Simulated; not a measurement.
A band-structure calculation of an ordered 8-atom cell of Ga4Bi3P on the zincblende lattice (I-42m) with a PAW code, at the level PBE. Cell and atoms come from a relaxation with r2SCAN.

input.yaml:
```yaml
crystal:
  lattice:
    - [-3.0607783001, 3.0607783001, 6.0986522371]
    - [3.0607783001, -3.0607783001, 6.0986522371]
    - [3.0607783001, 3.0607783001, -6.0986522371]
  atoms:
    - { symbol: P, position: [0.0, 0.0, 0.0] }
    - { symbol: Ga, position: [0.6592573745, 0.6592573745, 0.5510875854] }
    - { symbol: Bi, position: [0.25, 0.75, 0.5] }
    - { symbol: Ga, position: [0.8918302109, 0.3407426255, 0.0] }
    - { symbol: Bi, position: [0.5, 0.5, 0.0] }
    - { symbol: Ga, position: [0.1081697891, 0.1081697891, 0.4489124146] }
    - { symbol: Bi, position: [0.75, 0.25, 0.5] }
    - { symbol: Ga, position: [0.3407426255, 0.8918302109, 0.0] }
kpoints:
  mp_grid: { grid: [6, 6, 6] }
  band_path:
    path:
      - [[0.0, 0.0, 0.0], [1.539249761541e-17, 2.088007477572e-17, 0.5], [0.25, 0.25, 0.25], [3.828096509659e-17, 0.5, -2.941468635879e-18], [0.0, 0.0, 0.0], [0.5, 0.5, -0.5], [0.3129703369791, 0.6870296630209, -0.3129703369791]]
      - [[-0.3129703369791, 0.3129703369791, 0.3129703369791], [0.0, 0.0, 0.0]]
      - [[1.539249761541e-17, 2.088007477572e-17, 0.5], [-0.1259406739583, 0.1259406739583, 0.5]]
      - [[0.5, 0.5, -0.1259406739583], [0.5, 0.5, -0.5]]
    npoints: 10
hamiltonian:
  xc: pbe
scf:
  occupations: { method: fermi_dirac, width: 0.02 }
  n_extra_bands: 6
output:
  forces: true
  stress: true
  eigenvalues: true
```

Run as `dft run input.yaml --threads 2 --pin off --max-ram 20275MiB --backend cpu --events-out ev --progress --plain --runs-dir out`. It took 35 s on 2 threads of AMD EPYC 7R13 Processor (Zen 3), with other jobs on the host, load about 2.1 per core; peak host memory 1.1 GiB.

Main lines of the log:
```
scf.n_extra_bands = 6 over 51 filled bands (N_el = 102.0): the run solves 57 bands
Functional definition: PBE
Crystal: 8 atoms, lattice volume = 228.538 Å³
Basis set: ecut = 420 eV, 4485 PW (Γ)
Symmetry: 8 space group operations
Space group: I-42m (ITA 121)
k-points: 30 of 216 (time reversal used)
SCF converged after 7 iterations
Free energy (F): -53077.812965 eV
Internal energy: -53077.812467 eV  (E = F + TS)
E sigma→0 (E₀):  -53077.812716 eV
Entropy (-TS):   -0.000498 eV (-0.062 meV/atom)
Fermi energy:    7.761266 eV
--- Per-component energies (eV) ---
  E_band       = -650.308683
  E_kinetic    = 1440.892592
  E_local      = -13771.230433
  E_nonlocal   = 3404.220604
  E_hartree    = 5750.930668
  E_xc         = -788.716377
  E_vxc        = -721.785639
  E_paw        = -40511.530150
  E_vpaw       = -2504.262846
  E_ewald      = -8602.377596
  E_smearing   = -0.000498
--- Forces (eV/Å), atoms counted from 1 ---
  atom   1  P       0.00000      0.00000      0.00000
  atom   2  Ga      0.02274      0.02274      0.04446
  atom   3  Bi      0.00000      0.00000      0.00000
  atom   4  Ga    -0.02274      0.02274    -0.04446
  atom   5  Bi      0.00000      0.00000      0.00000
  atom   6  Ga    -0.02274    -0.02274      0.04446
  atom   7  Bi      0.00000      0.00000      0.00000
  atom   8  Ga      0.02274    -0.02274    -0.04446
--- Stress (GPa, compression-positive) ---
        1.961600       0.000000       0.000000
        0.000000       1.961600       0.000000
        0.000000       0.000000       1.948530
  P = ⅓ Tr σ = 1.9572 GPa (19.572 kbar)
--- Band table (eV; the first three rows and the last of 30) ---
  k-point 0: bands = […, 4.8031, 5.3768, 5.3768, 6.6989, 7.8020, 7.8020, 7.8020, 8.7160, 8.7805, 10.6018, …]
  k-point 1: bands = […, 5.1088, 5.2591, 5.4513, 5.7951, 7.1954, 7.7063, 8.5499, 9.0099, 9.9688, 10.3776, …]
  k-point 2: bands = […, 5.5079, 5.6220, 5.6745, 6.4952, 6.5787, 7.3989, 8.8815, 9.1921, 9.3014, 9.5825, …]
  k-point 29: bands = […, 5.2688, 5.5124, 6.1009, 6.1009, 6.5371, 6.5371, 8.6248, 8.7916, 8.8168, 8.8740, …]
```

The rows of the band table are 0: (0, 0, 0) = Γ, 1: (0, 0, 1/6), 2: (0, 0, 1/3), 29: (-1/2, -1/2, -1/2) = M.

Levels along the path, in eV from the valence top (v1 is the last filled band, c1 the first empty one):
```tsv
point	distance (1/Å)	v2	v1	c1	c2
Γ	0.00	0.00	0.00	0.00	0.91
·	0.36	-1.12	-0.22	1.00	1.49
X	0.73	-0.77	-0.65	-0.09	0.04
·	0.85	-0.79	-0.66	0.29	0.59
P	0.98	-0.78	-0.67	0.66	1.22
·	1.24	-1.25	-1.15	1.15	1.45
N	1.50	-1.58	-0.88	1.95	2.01
·	1.78	-0.81	-0.36	1.08	1.76
Γ	2.07	0.00	0.00	0.00	0.91
·	2.33	-0.61	-0.61	0.72	1.44
M	2.59	-1.26	-1.26	0.82	0.99
·	2.78	-1.44	-1.10	0.91	1.28
S	2.97	-1.25	-0.77	1.09	1.73
S₀	2.97	-1.25	-0.77	1.09	1.73
·	3.23	-1.13	-0.79	1.51	1.93
·	3.55	-0.07	-0.03	0.17	0.98
Γ	3.61	0.00	0.00	0.00	0.91
X	3.61	-0.77	-0.65	-0.09	0.04
·	3.67	-0.85	-0.66	-0.02	0.11
·	3.76	-1.13	-0.73	0.30	0.43
R	3.80	-1.24	-0.76	0.45	0.60
G	3.80	-1.24	-0.76	0.45	0.60
·	3.90	-1.50	-0.89	0.90	1.14
·	4.18	-1.49	-1.20	1.06	1.21
M	4.34	-1.26	-1.26	0.82	0.99
```

With PBE the bands overlap by 0.09 eV (counted from 1, band 51 peaks at Γ and band 52 bottoms out at X): no gap. Edges are sought over the mesh and the listed points. With the atoms held, the mean pressure is +1.96 GPa (compression positive). The largest force is 0.05 eV/Å.

Simulation only: spin-unpolarised, and no claim that this is the phase found in nature.

Spin-orbit coupling is left out, which matters wherever the heavy atoms make up the band edges.

Where bands overlap, v1 and c1 are numbered by the electron count and aren't everywhere filled or empty.

Gaps or overlaps of about a tenth of an eV are at the limit of these meshes: between the points read a gap can be smaller or closed.
